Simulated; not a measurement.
**LiBr3: from a trial structure to a relaxed crystal**

Level of theory: DFT PBE, scalar-relativistic, plane waves, PAW. Cutoff 420 eV, Γ-centred k mesh, Gaussian smearing, no spin polarisation in the final step.

The start puts LiBr3 on the AlF3 structure type (R-3c, No. 167), with Li in place of Al, Br in place of F, at a guessed volume.

```
CELL_PARAMETERS angstrom
3.35928 1.93948 5.65328
-3.35928 1.93948 5.65328
0.00000 -3.87897 5.65328
ATOMIC_POSITIONS crystal
Li 0.50000 0.50000 0.50000
Li 0.00000 0.00000 0.00000
Br 0.17750 0.32250 0.75000
Br 0.75000 0.17750 0.32250
Br 0.32250 0.75000 0.17750
Br 0.82250 0.67750 0.25000
Br 0.25000 0.82250 0.67750
Br 0.67750 0.25000 0.82250
```

Steps on the 6×6×6 mesh (8 atoms). 11 of 15 steps are shown, and the free energy counts from the last. Trial steps that were taken back and renewals of the plane-wave basis can be among the rows.

```csv
step,ΔF (meV/atom),V (Å³/atom),P (GPa),largest force component (eV/Å)
1,236.4,27.62,3.06,0.056
2,197.7,30.87,0.71,0.074
4,136.6,33.62,-0.60,0.091
5,101.2,34.11,-0.95,0.046
6,53.8,32.65,-0.57,0.010
7,31.9,30.85,0.53,0.028
9,29.5,31.26,-0.06,0.000
11,11.9,31.14,0.65,0.000
12,3.3,32.03,0.29,0.002
14,0.1,33.03,0.00,0.000
15,0.0,33.03,0.00,0.000
```

A final relaxation ran on a 6×6×6 mesh. The relaxed crystal, R-3c (No. 167):

Space group R-3c:H (No. 167). a = 6.191 Å, b = 6.191 Å, c = 23.883 Å, α = 90.00°, β = 90.00°, γ = 120.00°
| atom | site | symmetry | x | y | z |
| --- | --- | --- | --- | --- | --- |
| Li | 6b | -3. | 0.0000 | 0.0000 | 0.5000 |
| Br | 18e | .2 | 0.8019 | 0.6667 | 0.4167 |

* Volume per atom: 33.03 Å³
* Density: 3.10 g/cm³
* Energy over the elements: -0.51 eV/atom
* Gap on the 6×6×6 mesh: 0 eV (a metal)

The zero of energy is the elements' standard structures at the same level; no fitted shifts are applied.

The final run used a 6×6×6 mesh on its 8-atom cell and 0.10 eV smearing. The k mesh leaves about 4 meV/atom of noise in metals.

Symmetry constrained the relaxation, so the result can be a saddle point.

Cost: 3 runs of about 4.4 core-minutes in all, on Arm Neoverse V2 (shared hosts).